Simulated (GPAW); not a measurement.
TiTe:

```
CELL_PARAMETERS angstrom
0.00000 3.05007 3.05007
3.05007 0.00000 3.05007
3.05007 3.05007 0.00000
ATOMIC_POSITIONS crystal
Ti 0.50000 0.50000 0.50000
Te 0.00000 0.00000 0.00000
```

The cell comes from a database or a generator and needn't be the stable form of this composition.

| Property | Result |
| --- | --- |
| Program | GPAW 26.7.0 |
| Task | relaxation of cell and atoms |
| Functional | RPBE |
| Potentials or basis | the program's PAW data sets (release 1.2.1) made for this functional |
| Cutoff | 600 eV |
| Basis | pw |
| k mesh | 8 × 8 × 8 |
| Occupations | fermi-dirac, width 0.05 eV |
| Spin | no spin polarisation |

At the start: pressure -9.4 GPa; volume 28.37 Å³/atom.

**Question.** How do energy, volume and symmetry change on relaxing?

**Answer.** Over 5 steps the energy falls by 180.0 meV/atom and the volume is 23.11 Å³/atom (-18.5 %); space group Fm-3m (No. 225, to 0.05 Å).

The path:
| step | energy change (eV) | largest force (eV/Å) | pressure (GPa) | volume (Å³) |
| --- | --- | --- | --- | --- |
| 1 | 0.0000 | 0.0000 | -9.37 | 56.75 |
| 2 | -0.1082 | 0.0000 | -8.42 | 54.77 |
| 3 | -0.3132 | 0.0000 | 5.11 | 43.43 |
| 4 | -0.3590 | 0.0000 | -0.99 | 46.83 |
| 5 | -0.3600 | 0.0000 | -0.08 | 46.22 |

Final structure:
```xyz
2
Lattice="0.0000 2.8484 2.8484 2.8484 0.0000 2.8484 2.8484 2.8484 0.0000" Properties=species:S:1:pos:R:3 pbc="T T T"
Ti    2.8484    2.8484    2.8484
Te    0.0000    0.0000    0.0000
```

Caveat: the real-space grid changes only in steps as the cell moves; the volume moved by over 15 % at a fixed basis, so the end points are rough.

The RPBE cell relaxation behind this (2 atoms in its input) took 74 s of wall time on one thread of Arm Neoverse V2. The host was shared with other jobs.
